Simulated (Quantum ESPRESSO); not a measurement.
# ZnS (F-43m): zone-centre phonons, part 2 of 4

Which modes does ZnS (F-43m) have at the zone centre?

Quantum ESPRESSO 7.5; DFT LDA, scalar-relativistic, plane waves, PseudoDojo norm-conserving pseudopotentials.

So far. Step 2 (A first look): A gap of 1.9 eV opens on this mesh, so the crystal is taken as an insulator; the start stands at -4.4 GPa. Step 4 (Self-consistent run for the response): The cell stands at -0.001 GPa, close enough for phonons.

The database entry behind the starting cell differs from later determinations by our own check (about 0.1 % short), so it need not match the best structure at ambient conditions.

**5. Zone-centre response**

At q = 0 one unit cell holds all displacements; symmetry groups them into irreducible representations that are solved one by one. The response to a field gives ε∞ and the Born charges, which polar modes need.

Contents of ph.in:

```
phonons
&INPUTPH
  prefix = 'x'
  outdir = './tmp'
  fildyn = 'g.dyn'
  tr2_ph = 1.0d-18
  epsil  = .true.
/
0.000000000000 0.000000000000 0.000000000000
```

Started as:

```
$ OMP_NUM_THREADS=1 mpirun -n 4 ph.x -nk 4 -in ph.in > ph.out
```

The log of the run:

```text
[banners, grids, parts of the stress and lines that vanish by symmetry left out]
[banner, memory and clock lines left out]
Program PHONON v.7.5

     ./tmp/x.save/

     IMPORTANT: XC functional enforced from input :
     Exchange-correlation= PW
                           (   1   4   0   0   0   0   0)
     Any further DFT definition will be discarded
     Please, verify this is what you really want

     G-vector sticks info

     Reading collected, re-writing distributed wavefunctions in ./tmp/

     Number and degeneracy of irreps per q-point
       N         xq(1)         xq(2)         xq(3)   N irreps
       1   0.000000000   0.000000000   0.000000000       2
        3   3

     Calculation of q =    0.0000000   0.0000000   0.0000000

     phonons

     bravais-lattice index     =            0
     lattice parameter (alat)  =       7.0787  a.u.
     unit-cell volume          =     250.8150 (a.u.)^3
     number of atoms/cell      =            2
     number of atomic types    =            2
     kinetic-energy cut-off    =      92.0000  Ry
     charge density cut-off    =     368.0000  Ry
     convergence threshold     =      1.0E-18
     beta                      =       0.7000
     number of iterations used =            4
     Exchange-correlation= PW
                           (   1   4   0   0   0   0   0)

     celldm(1)=    7.07874  celldm(2)=    0.00000  celldm(3)=    0.00000
     celldm(4)=    0.00000  celldm(5)=    0.00000  celldm(6)=    0.00000

     crystal axes: (cart. coord. in units of alat)
               a(1) = ( -0.7071  0.0000  0.7071 )
               a(2) = (  0.0000  0.7071  0.7071 )
               a(3) = ( -0.7071  0.7071  0.0000 )

     reciprocal axes: (cart. coord. in units 2 pi/alat)
               b(1) = ( -0.7071 -0.7071  0.7071 )
               b(2) = (  0.7071  0.7071  0.7071 )
               b(3) = ( -0.7071  0.7071 -0.7071 )

     Atoms inside the unit cell:

     Cartesian axes

     site n.  atom      mass           positions (alat units)
        1  Zn     65.3800   tau(    1) = (   -0.35355    0.35355    0.35355  )
        2  S      32.0600   tau(    2) = (    0.00000    0.00000    0.00000  )

     Computing dynamical matrix for
                    q = (   0.0000000   0.0000000   0.0000000 )

     25 Sym.Ops. (with q -> -q+G )

     G cutoff =  467.0898  (  29939 G-vectors)     FFT grid: ( 45, 45, 45)
     number of k points=    29
                       cart. coord. in units 2pi/alat
        k(    1) = (   0.0000000   0.0000000   0.0000000), wk =   0.0039062
        k(    2) = (  -0.0883883   0.0883883  -0.0883883), wk =   0.0312500
        k(    3) = (  -0.1767767   0.1767767  -0.1767767), wk =   0.0312500
        [... further k-points left out ...]

     PseudoPot. # 1 for Zn read from file:
     ./pseudo/Zn.upf
     Pseudo is Norm-conserving + core correction, Zval = 20.0
     Using radial grid of 1296 points,  6 beta functions with:
                l(1) =   0
                l(2) =   0
                l(3) =   1
                l(4) =   1
                l(5) =   2
                l(6) =   2

     PseudoPot. # 2 for S  read from file:
     ./pseudo/S.upf
     Pseudo is Norm-conserving + core correction, Zval =  6.0
     Using radial grid of 1132 points,  6 beta functions with:
                l(1) =   0
                l(2) =   0
                l(3) =   1
                l(4) =   1
                l(5) =   2
                l(6) =   2

     Mode symmetry, T_d (-43m)  point group:

     Electric field:
     Dielectric constant
     Born effective charges as d Force / d E

     Atomic displacements:
     There are    2 irreducible representations

     Representation     1      3 modes -  To be done

     Representation     2      3 modes -  To be done

     Alpha used in Ewald sum =   2.8000

     Electric Fields Calculation

      iter #   1   av.it.:   9.3
      thresh= 1.000E-02 alpha_mix =  0.700 |ddv_scf|^2 =  1.327E-07

      iter #   2   av.it.:  17.7
      thresh= 3.643E-05 alpha_mix =  0.700 |ddv_scf|^2 =  1.332E-08

      iter #   3   av.it.:  17.0
      thresh= 1.154E-05 alpha_mix =  0.700 |ddv_scf|^2 =  1.061E-10

      iter #   4   av.it.:  17.7
      thresh= 1.030E-06 alpha_mix =  0.700 |ddv_scf|^2 =  2.953E-12

      iter #   5   av.it.:  17.9
      thresh= 1.718E-07 alpha_mix =  0.700 |ddv_scf|^2 =  1.306E-13

      iter #   6   av.it.:  17.6
      thresh= 3.613E-08 alpha_mix =  0.700 |ddv_scf|^2 =  9.034E-16

      iter #   7   av.it.:  17.7
      thresh= 3.006E-09 alpha_mix =  0.700 |ddv_scf|^2 =  1.632E-17

      iter #   8   av.it.:  18.5
      thresh= 4.040E-10 alpha_mix =  0.700 |ddv_scf|^2 =  6.378E-20

     End of electric fields calculation

          Dielectric constant in cartesian axis

          (       6.348391193      -0.000000000      -0.000000000 )
          (      -0.000000000       6.348391193       0.000000000 )
          (      -0.000000000      -0.000000000       6.348391193 )

          Effective charges (d Force / dE) in cartesian axis without acoustic sum rule applied (asr)

           atom    1  Zn    Mean Z*:        1.90971
      Ex  (        1.90971        0.00000        0.00000 )
      Ey  (        0.00000        1.90971       -0.00000 )
      Ez  (        0.00000       -0.00000        1.90971 )
           atom    2  S     Mean Z*:       -1.92898
      Ex  (       -1.92898       -0.00000       -0.00000 )
      Ey  (       -0.00000       -1.92898       -0.00000 )
      Ez  (        0.00000        0.00000       -1.92898 )

          Effective charges Sum: Mean:       -0.01927
             -0.01927        0.00000        0.00000
              0.00000       -0.01927       -0.00000
              0.00000       -0.00000       -0.01927

          Effective charges (d Force / dE) in cartesian axis with asr applied:
           atom    1  Zn    Mean Z*:        1.91935
      E*x (        1.91935        0.00000        0.00000 )
      E*y (        0.00000        1.91935       -0.00000 )
      E*z (        0.00000       -0.00000        1.91935 )
           atom    2  S     Mean Z*:       -1.91935
      E*x (       -1.91935       -0.00000       -0.00000 )
      E*y (       -0.00000       -1.91935        0.00000 )
      E*z (       -0.00000        0.00000       -1.91935 )

     Representation #   1 modes #   1   2   3

     Self-consistent Calculation

      iter #   1   av.it.:   8.7
      thresh= 1.000E-02 alpha_mix =  0.700 |ddv_scf|^2 =  1.126E-07

      iter #   2   av.it.:  17.8
      thresh= 3.355E-05 alpha_mix =  0.700 |ddv_scf|^2 =  1.152E-08

      iter #   3   av.it.:  17.6
      thresh= 1.073E-05 alpha_mix =  0.700 |ddv_scf|^2 =  1.254E-10

      iter #   4   av.it.:  17.0
      thresh= 1.120E-06 alpha_mix =  0.700 |ddv_scf|^2 =  4.102E-13

      iter #   5   av.it.:  18.1
      thresh= 6.405E-08 alpha_mix =  0.700 |ddv_scf|^2 =  2.649E-15

      iter #   6   av.it.:  18.3
      thresh= 5.147E-09 alpha_mix =  0.700 |ddv_scf|^2 =  6.124E-17

[...]
End of self-consistent calculation

     Convergence has been achieved

     Representation #   2 modes #   4   5   6

     Self-consistent Calculation

[...]
iter #   3   av.it.:  18.2
      thresh= 8.696E-05 alpha_mix =  0.700 |ddv_scf|^2 =  2.724E-09

      iter #   4   av.it.:  18.4
      thresh= 5.220E-06 alpha_mix =  0.700 |ddv_scf|^2 =  2.191E-10

      iter #   5   av.it.:  18.4
      thresh= 1.480E-06 alpha_mix =  0.700 |ddv_scf|^2 =  1.183E-12

      iter #   6   av.it.:  19.1
      thresh= 1.088E-07 alpha_mix =  0.700 |ddv_scf|^2 =  3.804E-15

      iter #   7   av.it.:  18.5
      thresh= 6.168E-09 alpha_mix =  0.700 |ddv_scf|^2 =  1.855E-16

      iter #   8   av.it.:  18.7
      thresh= 1.362E-09 alpha_mix =  0.700 |ddv_scf|^2 =  1.879E-18

      iter #   9   av.it.:  18.4
      thresh= 1.371E-10 alpha_mix =  0.700 |ddv_scf|^2 =  1.237E-20

     End of self-consistent calculation

     Convergence has been achieved

     Number of q in the star =    1
     List of q in the star:
          1   0.000000000   0.000000000   0.000000000

          Dielectric constant in cartesian axis

          (       6.348391193      -0.000000000      -0.000000000 )
          (      -0.000000000       6.348391193       0.000000000 )
          (      -0.000000000      -0.000000000       6.348391193 )

          Effective charges (d Force / dE) in cartesian axis without acoustic sum rule applied (asr)

           atom    1  Zn    Mean Z*:        1.90971
      Ex  (        1.90971        0.00000        0.00000 )
      Ey  (        0.00000        1.90971       -0.00000 )
      Ez  (        0.00000       -0.00000        1.90971 )
           atom    2  S     Mean Z*:       -1.92898
      Ex  (       -1.92898       -0.00000       -0.00000 )
      Ey  (       -0.00000       -1.92898       -0.00000 )
      Ez  (        0.00000        0.00000       -1.92898 )

          Effective charges Sum: Mean:       -0.01927
             -0.01927        0.00000        0.00000
              0.00000       -0.01927       -0.00000
              0.00000       -0.00000       -0.01927

          Effective charges (d Force / dE) in cartesian axis with asr applied:
           atom    1  Zn    Mean Z*:        1.91935
      E*x (        1.91935        0.00000        0.00000 )
      E*y (        0.00000        1.91935       -0.00000 )
      E*z (        0.00000       -0.00000        1.91935 )
           atom    2  S     Mean Z*:       -1.91935
      E*x (       -1.91935       -0.00000       -0.00000 )
      E*y (       -0.00000       -1.91935        0.00000 )
      E*z (       -0.00000        0.00000       -1.91935 )

     Diagonalizing the dynamical matrix

     q = (    0.000000000   0.000000000   0.000000000 )

 **************************************************************************
     freq (    1) =       0.086260 [THz] =       2.877315 [cm-1]
     freq (    2) =       0.086260 [THz] =       2.877315 [cm-1]
     freq (    3) =       0.086260 [THz] =       2.877315 [cm-1]
     freq (    4) =       8.729683 [THz] =     291.190869 [cm-1]
     freq (    5) =       8.729683 [THz] =     291.190869 [cm-1]
     freq (    6) =       8.729683 [THz] =     291.190869 [cm-1]
 **************************************************************************

     Mode symmetry, T_d (-43m)  point group:

     freq (   1-   3) =          2.9  [cm-1]   --> T_2  G_15 P_4   I+R
     freq (   4-   6) =        291.2  [cm-1]   --> T_2  G_15 P_4   I+R
```

It took 5.2 min on 4 MPI ranks of Arm Neoverse V1, shared host.

This step gave:

- miss of the charge sum rule: 0.01927 e
- largest acoustic frequency at the zone centre before the sum rule: 2.88 cm⁻¹
- highest optical zone-centre mode (no LO-TO term): 291.2 cm⁻¹
- lowest optical zone-centre mode: 291.2 cm⁻¹
- mean high-frequency dielectric constant: 6.348
- largest Born charge in size (third of the trace): 1.929 e

Born charge (rows field, columns displacement), before the sum rule (e), principal values of the symmetric part by kind of site:

```
atom  atoms with these values    low  middle   high   mean
 Zn1                        1   1.91    1.91   1.91   1.91
  S2                        1  -1.93   -1.93  -1.93  -1.93
```

In full for S2:

```
-1.93  0.00  0.00
 0.00 -1.93  0.00
 0.00  0.00 -1.93
```

High-frequency dielectric tensor:

```
6.35 0.00 0.00
0.00 6.35 0.00
0.00 0.00 6.35
```

The acoustic modes at Γ come out as far as 2.9 cm⁻¹ from zero, where they should vanish, a small numerical error; the Born charges miss their sum rule by 0.019 e, which is good.

**6. Modes with the sum rule**

A rigid shift of the crystal must cost nothing, but grids and finite bases break this; the acoustic sum rule is imposed before the matrix is diagonalised again. With Born charges the intensities follow, and the static dielectric tensor.

Contents of dynmat.in:

```
&INPUT
  fildyn = 'g.dyn'
  asr    = 'simple'
  fileig = 'dynmat.eig'
  lperm  = .true.
/
```

Started as:

```
$ dynmat.x -in dynmat.in > dynmat.out
```

The log of the run:

```text
[banner, memory and clock lines left out]
Program DYNMAT v.7.5

     Reading Dynamical Matrix from file g.dyn
     ...Force constants read
     ...epsilon and Z* read
     A direction for q was not specified:TO-LO splitting will be absent

     Polarizability (A^3 units)
     multiply by 0.359351 for Clausius-Mossotti correction
        15.818679   -0.000000   -0.000000
        -0.000000   15.818679   -0.000000
        -0.000000    0.000000   15.818679

     IR activities are in (D/A)^2/amu units

# mode   [cm-1]    [THz]      IR
    1     -0.00   -0.0000    0.0000
    2     -0.00   -0.0000    0.0000
    3      0.00    0.0000    0.0000
    4    291.19    8.7295    3.9510
    5    291.19    8.7295    3.9510
    6    291.19    8.7295    3.9510

Electronic dielectric permittivity tensor (relative, adimensional)
         6.348391   -0.000000   -0.000000
        -0.000000    6.348391   -0.000000
        -0.000000    0.000000    6.348391

 ... with zone-center polar mode contributions
         9.022399   -0.000000    0.000000
        -0.000000    9.022399   -0.000000
         0.000000   -0.000000    9.022399
```

Elapsed: 0.45 s, on 1 thread.

Read from the output:

| Property | Result |
| --- | --- |
| mean static dielectric constant | 9.022 |

Unit eigenvectors of the mass-weighted matrix after the sum rule; no LO-TO term. Modes at Γ, with each element's share of the kinetic energy:

```
mode  frequency (cm⁻¹)  symmetry  Zn %  S %
   1               0.0  acoustic    67   33
   2               0.0  acoustic    67   33
   3               0.0  acoustic    67   33
   4             291.2        T2    33   67
   5             291.2        T2    33   67
   6             291.2        T2    33   67
```

Displacements in mode 5 (291.2 cm⁻¹), the largest set to 1:
```
Zn1  0.00 -0.05 -0.49
S2   0.01  0.09  1.00
```

Degenerate modes summed, no LO-TO term. Infrared lines, with heights relative to the strongest:

```
position (cm⁻¹)  lines merged  label  IR intensity, relative
            291             3     T2                     100
```

Static dielectric tensor (ions relaxed, fixed cell):

```
9.02 0.00 0.00
0.00 9.02 0.00
0.00 0.00 9.02
```

The rule moves no optical mode by more than 0.1 cm⁻¹.

**7. Modes along a direction of q (1 0 0)**

A longitudinal polar mode sets up a macroscopic field that stiffens it; the term hangs on the direction from which q goes to zero.

Contents of dynmat.in:

```
&INPUT
  fildyn = 'g.dyn'
  asr    = 'simple'
  fileig = 'dynmat.eig'
  q(1)   = 1.0
  q(2)   = 0.0
  q(3)   = 0.0
/
```

Started as:

```
$ dynmat.x -in dynmat.in > dynmat.out
```

The log of the run:

```text
[banner, memory and clock lines left out]
Program DYNMAT v.7.5

     Reading Dynamical Matrix from file g.dyn
     ...Force constants read
     ...epsilon and Z* read

     Polarizability (A^3 units)
     multiply by 0.359351 for Clausius-Mossotti correction
        15.818679   -0.000000   -0.000000
        -0.000000   15.818679   -0.000000
        -0.000000    0.000000   15.818679

     IR activities are in (D/A)^2/amu units

# mode   [cm-1]    [THz]      IR
    1      0.00    0.0000    0.0000
    2      0.00    0.0000    0.0000
    3      0.00    0.0000    0.0000
    4    291.19    8.7295    3.9510
    5    291.19    8.7295    3.9510
    6    347.13   10.4068    3.9510
```

The job ended after 0.44 s (1 thread).

Read from the output:

| Item | Value |
| --- | --- |
| highest mode moved by the LO-TO term | 347.1 cm⁻¹ |

Zone-centre frequencies as printed; negative means imaginary. Modes:

```
mode  frequency (cm⁻¹)
   1                 0
   2                 0
   3                 0
   4             291.2
   5             291.2
   6             347.1
```

The field moves one mode, from 291 to 347 cm⁻¹; the others stay.

**8. Self-consistent run for the response, volume × 0.94**

Bonds stiffen under compression, so frequencies follow the volume; the atoms are not relaxed anew.

Contents of scf.in:

```
&CONTROL
  calculation = 'scf'
  prefix      = 'x'
  outdir      = './tmp'
  pseudo_dir  = './pseudo'
  tprnfor     = .true.
  tstress     = .true.
/
&SYSTEM
  ibrav       = 0
  nat         = 2
  ntyp        = 2
  ecutwfc     = 92.0
  occupations = 'fixed'
  nbnd        = 15
/
&ELECTRONS
  conv_thr         = 1.0d-12
  mixing_beta      = 0.7
  electron_maxstep = 100
/
ATOMIC_SPECIES
 Zn     65.3800  Zn.upf
 S      32.0600  S.upf
CELL_PARAMETERS angstrom
    -2.594686693    0.000000000    2.594686693
     0.000000000    2.594686693    2.594686693
    -2.594686693    2.594686693    0.000000000
ATOMIC_POSITIONS crystal
 Zn     0.250000000   0.250000000   0.250000000
 S      0.000000000   0.000000000   0.000000000
K_POINTS automatic
 8 8 8 0 0 0
```

Started as:

```
$ OMP_NUM_THREADS=1 mpirun -n 4 pw.x -nk 4 -in scf.in > scf.out
```

The log of the run:

```text
[banners, grids, parts of the stress and lines that vanish by symmetry left out]
[banner, memory and clock lines left out]
Program PWSCF v.7.5

[...]
kinetic-energy cutoff     =      92.0000  Ry
     charge density cutoff     =     368.0000  Ry
     scf convergence threshold =      1.0E-12
[...]
Exchange-correlation= SLA  PW   NOGX NOGC
                           (   1   4   0   0   0   0   0)
[...]
24 Sym. Ops. (no inversion) found
[...]
number of k points=    29
[...]
End of self-consistent calculation
[...]
highest occupied, lowest unoccupied level (ev):     8.9227   11.3284
!    total energy              =    -440.07776401 Ry
[...]
convergence has been achieved in  10 iterations
[...]
atom    1 type  1   force =    -0.00000000   -0.00000000    0.00000000
     atom    2 type  2   force =     0.00000000   -0.00000000    0.00000000
     Total force =     0.000000     Total SCF correction =     0.000000
[...]
total   stress  (Ry/bohr**3)                   (kbar)     P=       60.51
[...]
XML data file, charge density, pseudopotentials, collected wavefunctions
```

Elapsed: 9.8 s, on 4 MPI ranks.

Numbers from this step:

```
volume per atom   : 17.47 Å³
pressure          : 6.051 GPa
gap on the k-mesh : 2.406 eV
```

(Part 2 of 4 ends here.)

[Host names and launcher messages were left out of these logs when they were recorded.]

[Logs are printed without paths, hosts, clocks, repeated set-up lines and the standing remarks that a program may print on its own settings, such as how far it seeks lower states.]

[Hosts, paths, dates, database ids (printed as entryN), source tags and the programs' standing remarks are cut or masked in the printed files.]
